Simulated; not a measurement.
Method: DFT PBE, scalar-relativistic, plane waves, PAW. All cells share a 420 eV cutoff and Γ-centred k meshes spaced at most about 0.3 Å⁻¹ (about 0.25 or finer for metals, 2π included). No spin polarisation in the final relaxations.

Temperature and zero-point effects are left out.

Two forms of CdHg₂S₃ were relaxed alike.

A.

Space group P3m1 (No. 156). a = 4.224 Å, b = 4.224 Å, c = 10.327 Å, α = 90.00°, β = 90.00°, γ = 120.00°
```json
{"atom": "Cd", "site": "1a", "symmetry": "3m.", "x": "0.0000", "y": "0.0000", "z": "0.3322"}
{"atom": "Hg", "site": "1b", "symmetry": "3m.", "x": "0.3333", "y": "0.6667", "z": "0.0014"}
{"atom": "Hg", "site": "1c", "symmetry": "3m.", "x": "0.6667", "y": "0.3333", "z": "0.6657"}
{"atom": "S", "site": "1b", "symmetry": "3m.", "x": "0.3333", "y": "0.6667", "z": "0.2528"}
{"atom": "S", "site": "1a", "symmetry": "3m.", "x": "0.0000", "y": "0.0000", "z": "0.5813"}
{"atom": "S", "site": "1c", "symmetry": "3m.", "x": "0.6667", "y": "0.3333", "z": "0.9166"}
```

B.

Space group C2 (No. 5). a = 7.010 Å, b = 4.649 Å, c = 9.789 Å, α = 90.00°, β = 96.10°, γ = 90.00°
| atom | site | symmetry | x | y | z |
| --- | --- | --- | --- | --- | --- |
| Cd | 2a | 2 | 0.5000 | 0.1451 | 0.0000 |
| Hg | 4c | 1 | 0.6290 | 0.6330 | 0.6724 |
| S | 4c | 1 | 0.7448 | 0.8149 | 0.1512 |
| S | 2b | 2 | 0.5000 | 0.9592 | 0.5000 |

**Question.** Which form is favoured at zero pressure, and by what margin per atom?

**Answer.** A is lower, by 26 meV/atom. A has Cd and Hg ordered on zinc blende sites, space group P3m1 (No. 156), 26.6 Å³/atom and no gap on its mesh; B has space group C2 (No. 5), 26.4 Å³/atom and a gap of 1.44 eV. Counting S atoms around Cd and Hg (those within 1.25 times the shortest such distance or 1.15 times the sum of covalent radii), A has Cd 4, Hg 4 and B has Cd 4, Hg 2. In A, around Cd lie 4 S at 2.57 Å; Hg on its first site has 4 S at 2.59–2.60 Å; around S on its first site lie 3 Cd at 2.57 Å and 1 Hg at 2.60 Å; 3 more sites not described. In B, Cd has 4 S at 2.56–2.64 Å; around Hg lie 2 S at 2.37–2.38 Å; S on a site of symmetry 1 is surrounded by 1 Hg at 2.37 Å and 2 Cd at 2.56–2.64 Å; 1 more site not described. Both come from invented guesses.

These runs have no spin–orbit coupling, which can matter for Hg. Kohn–Sham gaps at this level usually fall short of measured ones. The missing spin–orbit coupling can work the other way here. Cells relaxed within their symmetry can be saddle points.

Time and hardware: of two of the runs behind this (PBE cell relaxation; inputs of 6 atoms), the shorter needed 2.5 min of wall time and the longer 5.2 min, on one thread of AMD EPYC 7R43 (Zen 3). Launch command: `dft run input.yaml --threads 1 --pin off --max-ram 2560MiB --backend cpu --events-out ev --progress --plain --runs-dir out`. The hosts were shared, so the times are rough. The program was a development build.
